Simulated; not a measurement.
A run on an ordered 8-atom cell of AlGa3N4 on the zincblende lattice (I-42m) left the output below. Cell and atoms come from a relaxation with r2SCAN.

The cell:
```cif
data_structure
_symmetry_space_group_name_H-M 'P 1'
_symmetry_Int_Tables_number 1
_cell_length_a 5.4681
_cell_length_b 5.4681
_cell_length_c 5.4681
_cell_angle_alpha 131.796
_cell_angle_beta 131.796
_cell_angle_gamma 70.551
_cell_volume 89.03
loop_
_atom_site_label
_atom_site_type_symbol
_atom_site_fract_x
_atom_site_fract_y
_atom_site_fract_z
_atom_site_occupancy
Al1 Al 0.00000 0.00000 0.00000 1
N1 N 0.36620 0.36620 0.48773 1
Ga1 Ga 0.75000 0.25000 0.50000 1
N2 N 0.12152 0.63380 0.00000 1
Ga2 Ga 0.50000 0.50000 0.00000 1
N3 N 0.87848 0.87848 0.51227 1
Ga3 Ga 0.25000 0.75000 0.50000 1
N4 N 0.63380 0.12152 0.00000 1
```

Main lines of the log:
```
scf.n_extra_bands = 6 over 31 filled bands (N_el = 62.0): the run solves 37 bands
Functional definition: PBE
Crystal: 8 atoms, lattice volume = 89.032 Å³
Basis set: ecut = 420 eV, 1743 PW (Γ)
Symmetry: 8 space group operations
Space group: I-42m (ITA 121)
k-points: 59 of 512 (time reversal used)
preconditioner: auto → Resta (q_TF=auto, 2.569 Å⁻¹)  ε∞=5.0  [insulator: Δε(μ)=2.335 eV  σ=0.020 eV  ℏωp=31.0 eV]
SCF 1 converged in 6 iterations: F = -13427.878797 eV  dr2 = 4.12e-8
NSCF: frozen V_eff on 94 k-points
SCF converged after 6 iterations
Free energy (F): -13427.878797 eV
Fermi energy:    10.256482 eV
--- Forces (eV/Å), atoms counted from 1 ---
  atom   1  Al      0.00000      0.00000      0.00000
  atom   2  N     -0.04402    -0.04402    -0.04578
  atom   3  Ga      0.00000      0.00000      0.00000
  atom   4  N       0.04402    -0.04402      0.04578
  atom   5  Ga      0.00000      0.00000      0.00000
  atom   6  N       0.04402      0.04402    -0.04578
  atom   7  Ga      0.00000      0.00000      0.00000
  atom   8  N     -0.04402      0.04402      0.04578
--- Stress (GPa, compression-positive) ---
        5.829986       0.000000       0.000000
        0.000000       5.829986       0.000000
        0.000000       0.000000       5.830715
  P = ⅓ Tr σ = 5.8302 GPa (58.302 kbar)
--- Band table (eV; the first three rows and the last of 59) ---
  k-point 0: bands = […, 5.6684, 6.6026, 6.6026, 9.0368, 9.0763, 9.0763, 11.4145, 12.5191, 15.3255, 15.3255, …]
  k-point 1: bands = […, 6.4990, 6.5860, 6.7509, 8.1293, 8.8233, 9.0400, 12.2209, 13.1016, 15.4795, 15.5092, …]
  k-point 2: bands = […, 6.7080, 7.0985, 7.4567, 7.5085, 8.1612, 8.9093, 13.4822, 14.1677, 16.0100, 16.1093, …]
  k-point 58: bands = […, 6.6099, 6.6576, 7.5633, 7.5633, 7.8683, 7.8683, 12.5002, 12.5002, 13.9263, 14.0784, …]
```

**Question.** Which of these blocks stood in the input: relax, gw, phonons, dielectric, magnetization (spin_orbit)?

**Answer.** None of them. A single point prints forces and stress when the output block asks for them.

**Question.** Which k mesh was typed?

**Answer.** 8×8×8, Γ-centred.

**Question.** How were the bands filled?

**Answer.** With smearing of width σ = 0.02 eV (Fermi-Dirac in this run).

Command: `dft run input.yaml --threads 4 --pin off --max-ram 6451MiB --backend cpu --events-out ev --progress --plain --runs-dir out`. Wall time 3.4 s on 4 threads of AMD EPYC 9R45 96-Core Processor (Zen 5) (shared host); peak host memory 0.63 GiB.

No spin polarisation. The prototype was imposed, so other structures may be more stable.
